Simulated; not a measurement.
# MgSe (P-6m2): band structure with r2SCAN

Aim: the band structure of MgSe with r2SCAN.

Everything below comes from runs of the program. Logs are shortened: lines on timing, memory, paths and dates and some standing lists are left out, and cuts for length are marked.

**1. The crystal as given**

It takes space group P-6m2 (No. 187, hexagonal). Conventional cell: a = 4.490 Å, b = 4.490 Å, c = 2.759 Å, α = 90.00°, β = 90.00°, γ = 120.00°. Mg (site symmetry -6m2) has 2 Mg at 2.76 Å and 6 Se at 2.94 Å as nearest neighbours. Se (site symmetry -6m2) has 2 Se at 2.76 Å and 6 Mg at 2.94 Å as nearest neighbours.

The cell was built by a generator and needn't be a form met in nature.

**2. Band structure, r2SCAN, spin-orbit coupling, no magnetisation**

input.yaml

```yaml
crystal:
  lattice:
    - [4.49025951, 0.0, 0.0]
    - [-2.24512975, 3.8886788, 0.0]
    - [0.0, 0.0, 2.7588116]
  atoms:
    - { symbol: Mg, position: [0.0, 0.0, 0.0] }
    - { symbol: Se, position: [0.66666667, 0.33333333, 0.5] }
hamiltonian:
  xc: r2scan
  pseudopotentials: { kind: paw_fr }
magnetization:
  noncollinear: true
  spin_orbit: true
kpoints:
  mp_grid: { grid: [5, 5, 7] }
  band_path:
    path:
      - [[0.0, 0.0, 0.0], [0.5, 0.0, 0.0], [0.3333333333, 0.3333333333, 0.0], [0.0, 0.0, 0.0], [0.0, 0.0, 0.5], [0.5, 0.0, 0.5], [0.3333333333, 0.3333333333, 0.5], [0.0, 0.0, 0.5]]
      - [[0.5, 0.0, 0.5], [0.5, 0.0, 0.0]]
      - [[0.3333333333, 0.3333333333, 0.0], [0.3333333333, 0.3333333333, 0.5]]
    npoints: 14
scf:
  occupations: { method: fermi_dirac, width: 0.05 }
  n_extra_bands: 6
output:
  forces: true
  stress: true
  eigenvalues: true
  fatbands: true
```

Potentials or basis: built-in PAW.

On the command line:

```bash
$ dft run input.yaml --threads 2 --pin off --max-ram 5632MiB --backend cpu --events-out ev --progress --plain --runs-dir out
```

Standard output:

```text
Warning: RAYON_NUM_THREADS=2 ignored (pool sized by the plan → 2); use --threads N
scf.n_extra_bands = 6 over 26 filled bands (N_el = 26.0): the run solves 32 bands
Engine: dft, aarch64-unknown-linux-gnu
Pseudopotentials: kind: paw_fr
Pseudopotential: Mg, paw_fr, valence charge 10, recommended cutoff 500 eV (meta_gga), Mg.paw#standard-fr
Pseudopotential: Se, paw_fr, valence charge 16, recommended cutoff 500 eV (meta_gga), Se.paw#standard-fr
Functional definition: r2SCAN
  parameter k0 = 0.174
  parameter k1 = 0.065
  parameter a1 = 4.9479
  exchange = r2scan_x(k0 = k0, k1 = k1, a1 = a1)
  correlation = r2scan_c
non-collinear run that drives no moment, with spin-orbit: no starting moment large enough to seed its density (crystal.atoms[].spin), no starting occupations that ask for one, no magnetisation constraint and no magnetic field, so the semilocal B_xc is pinned to zero
Crystal: 2 atoms, lattice volume = 48.172 Å³
Basis set: ecut = 500 eV, 1193 PW (Γ), exchange–correlation on 144×144×96 points (64 copies of the dense FFT grid, shifted against one another)
Bands: 32, of which v1, the nominal top of the filled ones, is band 26 counted from 1 (25 counted from 0)
Symmetry: 12 space group operations + 12 with time reversal
Magnetic group: BNS 187.210 (UNI 1440), of the structure as read, at distance tolerance 3.6e-5 Å
k-points: 20 of 175 (time reversal used)
Projection manifold: j_resolved (fully-relativistic pseudo-atomic orbitals)
Non-local potential: Mg, projectors of the file, l = 0: 3, l = 1: 4, l = 2: 2
Non-local potential: Se, projectors of the file, l = 0: 2, l = 1: 4, l = 2: 6, l = 3: 2
PAW form: soft (Blöchl's): semilocal exchange-correlation on the pseudo side does not see the compensation charge
PAW frozen core: Mg, regenerated for the run's functional (the file was generated under x = pbe(κ = 0.804, μ = 0.2195149727645171), c = pbe(β = 0.06672455060314922))
PAW frozen core: Se, regenerated for the run's functional (the file was generated under x = pbe(κ = 0.804, μ = 0.2195149727645171), c = pbe(β = 0.06672455060314922))
PAW one-centre angular grid: Mg, 302 points (default); XC on 397 of its mesh's 2593 points in the sphere
PAW one-centre angular grid: Se, 590 points (default); XC on 265 of its mesh's 2701 points in the sphere
Initial density: superposition of atomic densities (chi_scale 0.1, normalization cell, long waves kept (reshape's long-wave potential 0.00 eV rms))
Initial wavefunctions: pseudopotential atomic-orbital guess
Functional: x = r2scan, c = r2scan; τ floored in thin density (d = 2e-4 eV/Å³)
SCF iter   1: F=—  HF=-7402.170298 eV  |F-HF|=—  |Δ(HF+E_count)|=         —  Δρ=5.38e-2  dr2=1.79e0  dr2_τ=9.84e-4  dr2_m=0.00e0 (ungated)  ethr=3.10e-3  |M|=0.00e0 ∫|m|=0.00e0 μB  |m|>n=0.0e0 m-floor=0.0e0 τ_xc=0.0e0  β_m=0.30  ⟨swp⟩=9.7  Hψ=4287  notcnv=0
preconditioner: auto → none  [metal: Δε(μ)=0.056 eV  Ē_g=8.437 eV  σ=0.050 eV  W_gap=0.27  n_scr=8 (ndim 8)  ℏωp=14.3 eV  f_vac=0.061  D(μ)=1.38/eV (n_scr^D=6)  sad-step TF]
SCF iter   2: F=—  HF=-7401.967154 eV  |F-HF|=—  |Δ(HF+E_count)|=   2.03e-1  Δρ=3.67e-2  dr2=7.99e-1  dr2_τ=1.10e-3  dr2_m=0.00e0 (ungated)  ethr=3.10e-3  |M|=0.00e0 ∫|m|=0.00e0 μB  |m|>n=0.0e0 m-floor=0.0e0 τ_xc=0.0e0  β_m=0.57  ⟨swp⟩=2.0  Hψ=891  notcnv=0  defer=12
SCF iter   3: F=—  HF=-7401.847422 eV  |F-HF|=—  |Δ(HF+E_count)|=   1.20e-1  Δρ=6.25e-3  dr2=1.56e-2  dr2_τ=1.82e-4  dr2_m=0.00e0 (ungated)  ethr=3.07e-3  |M|=0.00e0 ∫|m|=0.00e0 μB  |m|>n=0.0e0 m-floor=0.0e0 τ_xc=0.0e0  β_m=0.67  ⟨swp⟩=3.3  Hψ=1083  notcnv=0  defer=14
SCF iter   4: F=—  HF=-7401.854883 eV  |F-HF|=—  |Δ(HF+E_count)|=   7.46e-3  Δρ=1.08e-3  dr2=6.65e-4  dr2_τ=9.49e-6  dr2_m=0.00e0 (ungated)  ethr=5.99e-5  |M|=0.00e0 ∫|m|=0.00e0 μB  |m|>n=0.0e0 m-floor=0.0e0 τ_xc=0.0e0  β_m=0.65  ⟨swp⟩=2.0  Hψ=1386  notcnv=0  defer=14
SCF iter   5: F=—  HF=-7401.855029 eV  |F-HF|=—  |Δ(HF+E_count)|=   1.46e-4  Δρ=2.82e-4  dr2=5.17e-5  dr2_τ=1.83e-7  dr2_m=0.00e0 (ungated)  ethr=2.56e-6  |M|=0.00e0 ∫|m|=0.00e0 μB  |m|>n=0.0e0 m-floor=0.0e0 τ_xc=0.0e0  β_m=0.75  ⟨swp⟩=2.0  Hψ=1150  notcnv=0  defer=14
SCF iter   6: F=—  HF=-7401.855072 eV  |F-HF|=—  |Δ(HF+E_count)|=   4.30e-5  Δρ=6.98e-5  dr2=1.49e-6  dr2_τ=1.52e-8  dr2_m=0.00e0 (ungated)  ethr=1.99e-7  |M|=0.00e0 ∫|m|=0.00e0 μB  |m|>n=0.0e0 m-floor=0.0e0 τ_xc=0.0e0  β_m=0.83  ⟨swp⟩=2.1  Hψ=836  notcnv=0  defer=14
SCF iter   7: F=—  HF=-7401.855073 eV  |F-HF|=—  |Δ(HF+E_count)|=   9.12e-7  Δρ=1.04e-5  dr2=1.07e-7  dr2_τ=2.67e-10  dr2_m=0.00e0 (ungated)  ethr=3.85e-10  |M|=0.00e0 ∫|m|=0.00e0 μB  |m|>n=0.0e0 m-floor=0.0e0 τ_xc=0.0e0  β_m=0.85  ⟨swp⟩=8.1  Hψ=2850  notcnv=0
SCF iter   8: F=-7401.855073 eV  HF=-7401.855073 eV  |F-HF|=1.87e-9  |Δ(HF+E_count)|=   2.08e-8  Δρ=2.22e-6  dr2=3.82e-9  dr2_τ=9.89e-12  dr2_m=0.00e0 (ungated)  ethr=3.85e-10  |M|=0.00e0 ∫|m|=0.00e0 μB  |m|>n=0.0e0 m-floor=0.0e0 τ_xc=0.0e0  ⟨swp⟩=4.1  Hψ=1913  notcnv=0
SCF 1 converged in 8 iterations: F = -7401.855073 eV  dr2 = 3.82e-9
NSCF: frozen V_eff on 129 k-points
SCF converged after 8 iterations
Magnetization: |M| = 0.0000 μB,  M = (+0.0000, +0.0000, +0.0000) μB
Absolute magnetization: 0.0000 μB (∫|m|)
  site 0: m = (+0.0000, +0.0000, +0.0000) μB, |m| = 0.0000 μB  (R = 1.14 Å)
  site 1: m = (+0.0000, +0.0000, +0.0000) μB, |m| = 0.0000 μB  (R = 1.14 Å)
Free energy (F): -7401.855073 eV
Harris-Foulkes:  -7401.855073 eV  (|F-HF|=1.87e-9)
Internal energy: -7401.840807 eV  (E = F + TS)
E sigma→0 (E₀):  -7401.847940 eV
Entropy (-TS):   -0.014266 eV (-7.133 meV/atom)
Fermi energy:    7.891873 eV
--- Per-component energies (eV) ---
  E_band       = -778.888175
  E_kinetic    = 194.728797
  E_local      = -4262.303202  (includes V_loc(G=0)·N_el)
  E_nonlocal   = -498.729169
  E_hartree    = 1881.572434
  E_xc         = -125.552770
  E_vxc        = -145.684873  (∫ρ·V_xc dr)
  E_paw        = -2218.768266  (= ΣΔE_a)
  E_vpaw       = 161.948049  (= ΣTr[D̂ρ^β])
  E_aug_tail   = -0.000209  (compensation charges beyond the density's cutoff)
  E_vtau       = 8.007924  (kinetic-family band-sum trace: ∫τ·v_τ [+ j·A + Jᵃ·Aᵃ] dr)
  E_ewald      = -2371.013865
  E_core_change = -1.774558  (= ΣΔE_core)
  E_smearing   = -0.014266  (= −TS)
  E_closure    = 0.000000  (closes the sum)
  Σ components = -7401.855073   (vs F -7401.855073, Δ=0.00e0)
--- Forces (eV/Å), atoms counted from 1 ---
  atom   1  Mg     0.00000000    -0.00000000     0.00000000
  atom   2  Se    -0.00000000     0.00000000     0.00000000
  max |Σ_I F_I| component: 5.32e-17 eV/Å
--- Stress (GPa, compression-positive) ---
       -7.309902      -0.000000       0.000000
       -0.000000      -7.309902       0.000000
        0.000000       0.000000      23.250422
  P = ⅓ Tr σ = 2.8769 GPa (28.769 kbar)
--- Band table (eV; the first three rows and the last of 20) ---
  k-point 0: bands = ["-72.6766", "-72.6766", "-42.1321", "-42.1321", "-42.0975", "-42.0975", "-41.2427", "-41.2427", "-41.2170", "-41.2170", "-41.1959", "-41.1959", "-37.9588", "-37.9588", "-37.6814", "-37.6814", "-37.6525", "-37.6525", "-8.0481", "-8.0481", "3.1983", "3.1983", "3.4093", "3.4093", "5.4255", "5.4255", "10.2858", "10.2858", "10.3010", "10.3010", "10.4127", "10.4127"]
  k-point 1: bands = ["-72.6753", "-72.6753", "-42.1304", "-42.1304", "-42.0978", "-42.0978", "-41.2394", "-41.2394", "-41.2186", "-41.2185", "-41.1957", "-41.1957", "-37.9620", "-37.9620", "-37.6799", "-37.6799", "-37.6629", "-37.6629", "-7.6923", "-7.6923", "3.5268", "3.5268", "3.7450", "3.7453", "5.7973", "5.7973", "7.6638", "7.6638", "10.6709", "10.6709", "10.6772", "10.6773"]
  k-point 2: bands = ["-72.6723", "-72.6723", "-42.1268", "-42.1268", "-42.0984", "-42.0983", "-41.2317", "-41.2317", "-41.2221", "-41.2220", "-41.1953", "-41.1953", "-37.9705", "-37.9705", "-37.6848", "-37.6848", "-37.6764", "-37.6764", "-6.6935", "-6.6935", "3.6958", "3.6958", "4.4619", "4.4619", "4.6626", "4.6631", "7.0049", "7.0049", "11.7835", "11.7835", "11.7910", "11.7914"]
  k-point 19: bands = ["-72.6699", "-72.6699", "-42.1240", "-42.1240", "-42.0988", "-42.0988", "-41.2254", "-41.2254", "-41.2249", "-41.2248", "-41.1949", "-41.1949", "-37.9790", "-37.9789", "-37.7008", "-37.7008", "-37.6738", "-37.6737", "-5.2154", "-5.2154", "1.3574", "1.3589", "3.4934", "3.5807", "4.6030", "4.7362", "9.3879", "9.3983", "10.6864", "10.7125", "11.3326", "11.4012"]
```

Wall time 46 s (2 threads of Arm Neoverse V1, shared host); peak memory 0.62 GiB.

What came out:

| Item | Value |
| --- | --- |
| Free energy | -7401.8551 eV |
| Pressure | 2.9 GPa |
| Band gap on the k mesh | none (metal or under the smearing width) |

Stress tensor (GPa, compression positive):
```
-7.31  0.00  0.00
 0.00 -7.31  0.00
 0.00  0.00 23.25
```

Levels at the corners of the path, in eV from the Fermi level:
```
point  band 24  band 25  band 26  band 27  band 28  band 29
    Γ    -4.48    -2.47    -2.47     2.39     2.39     2.41
    M    -5.12    -0.73    -0.73     2.64     2.64     4.40
    K    -5.96     1.45     1.62     2.64     2.69     3.34
    Γ    -4.48    -2.47    -2.47     2.39     2.39     2.41
    A    -2.26    -1.99    -1.99     1.13     1.13     4.02
    L    -4.18    -2.55    -2.55     0.84     0.84     2.74
    H    -3.93    -3.31    -3.10     1.24     1.25     2.03
    A    -2.26    -1.99    -1.99     1.13     1.13     4.02
    L    -4.18    -2.55    -2.55     0.84     0.84     2.74
    M    -5.12    -0.73    -0.73     2.64     2.64     4.40
    K    -5.96     1.45     1.62     2.64     2.69     3.34
    H    -3.93    -3.31    -3.10     1.24     1.25     2.03
```

Caveat: the PAW data sets come from PBE, with cores solved anew for the run's functional, which leaves a small shift of forces and pressure.
